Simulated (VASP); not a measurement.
Set up this calculation in VASP 6.6.1, as the native input.

```
Task                   : single point
Functional             : PBEsol
Potentials or basis    : VASP PAW PBE potentials, release 64 (Mo_sv, Te)
Cutoff                 : 520 eV
k mesh                 : 12 × 12 × 1
Occupations            : gaussian, width 0.01 eV
Spin                   : no spin polarisation
Dipole correction      : yes
Further INCAR settings : ALGO = Fast; EDIFF = 1e-07; NBANDS = 35
```

The structure of Te2Mo lies in POSCAR:

```
Te2Mo
1.0
    3.5421960142      0.0000000000      0.0000000000
   -1.7710980071      3.0676317335      0.0000000000
    0.0000000000      0.0000000000     45.5343651168
Mo Te
2 4
Direct
    0.3333333333      0.6666666667      0.2291687355
    0.6666666667      0.3333333333      0.3857739303
    0.6666666667      0.3333333333      0.2685572025
    0.6666666667      0.3333333333      0.1897782937
    0.0000000000      0.0000000000      0.4251340549
    0.0000000000      0.0000000000      0.3463483235
```

The cell was built by a generator and needn't be a form met in nature.

These files were run (other wordings do the same):

INCAR

```
PREC = Accurate ; ENCUT = 520
EDIFF = 1E-7 ; ISMEAR = 0
SIGMA = 0.01 ; LREAL = F
LASPH = T ; NELM = 100
ALGO = Fast ; ISIF = 2
LWAVE = F ; LCHARG = T
LDIPOL = T ; IDIPOL = 3
DIPOL = 0.5 0.5 0.307 ; GGA = PS
LELF = T ; LVHAR = T
LVACPOTAV = T ; NBANDS = 35
```

KPOINTS

```
Automatic mesh
0
Gamma
  12 12 1
```

Potentials or basis: VASP PAW PBE potentials, release 64 (Mo_sv, Te).

Launch:

```console
$ cat potpaw_PBE.64/Mo_sv/POTCAR potpaw_PBE.64/Te/POTCAR > POTCAR
$ mpirun -np 1 vasp_std > vasp.out
```

Results of the run:

```
Largest force                          : 0.101 eV/Å
Band gap on the k mesh                 : 0.99 eV, indirect (least direct gap 1.03 eV)
Ionisation potential of the upper face : 4.89 eV
```

Caveat: the PAW data sets were made with another functional, which shifts forces and pressure a little; spin-orbit coupling is left out, which moves the levels of the heavy elements.

Wall time 12 min on 1 thread of Intel(R) Xeon(R) Platinum 8488C (Sapphire Rapids), on a shared host, peak memory 0.76 GiB.
